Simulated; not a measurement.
HgBr2 built on the 3R-MoS2 prototype (r2SCAN+rVV10 geometry), in the program:

Space group R3m:H (No. 160). a = 3.877 Å, b = 3.877 Å, c = 19.902 Å, α = 90.00°, β = 90.00°, γ = 120.00°
```csv
atom,site,symmetry,x,y,z
Hg,3a,3m,0.0000,0.0000,0.0000
Br,3a,3m,0.3333,0.6667,0.0886
Br,3a,3m,0.0000,0.0000,0.2447
```

G0W0@PBE with 324 empty bands, a screening cutoff of 140 eV and a 4×4×4 mesh (PAW, contour deformation) gives 2.199 eV over the mesh points, from a PBE gap of 1.237 eV; it sums over 341 bands with 337 plane waves in the screening and a wave cutoff of 420 eV. No extrapolation in bands, cutoff or mesh was made for G0W0. All values are calculated for a non-magnetic cell, which may be hypothetical.

**Question.** Estimate the gap with starting point r2SCAN.

**Answer.** 2.483 eV (+0.284 eV), from a Kohn-Sham gap of 1.599 eV.

**Question.** Estimate the gap with starting point LDA.

**Answer.** 2.075 eV (-0.124 eV), from a Kohn-Sham gap of 1.027 eV.

**Question.** Estimate the gap with starting point HSE06.

**Answer.** 2.805 eV (+0.606 eV), from a Kohn-Sham gap of 2.214 eV.

**Question.** Estimate the gap with empty bands 140, screening cutoff 80 eV.

**Answer.** 2.147 eV (-0.052 eV), from a Kohn-Sham gap of 1.237 eV.

Spin-orbit coupling is left out; in compounds of Pb, Bi, Tl or Hg it can lower a gap by up to about 1 eV, split its edges or invert the bands.

With a shallow d shell on the cation, G0W0 converges slowly in bands and cutoff, so these values are in doubt.

Cost: 5 timed runs behind this (inputs of 3 atoms) took 1.8 to 12 min of wall time each (median 8 min), on 2 threads of Arm Neoverse V1. Launch command: `dft run input.yaml --threads 2 --pin off --max-ram 3686MiB --backend cpu --events-out ev --progress --plain --runs-dir out`. The hosts were shared with other jobs. The program was a development build.
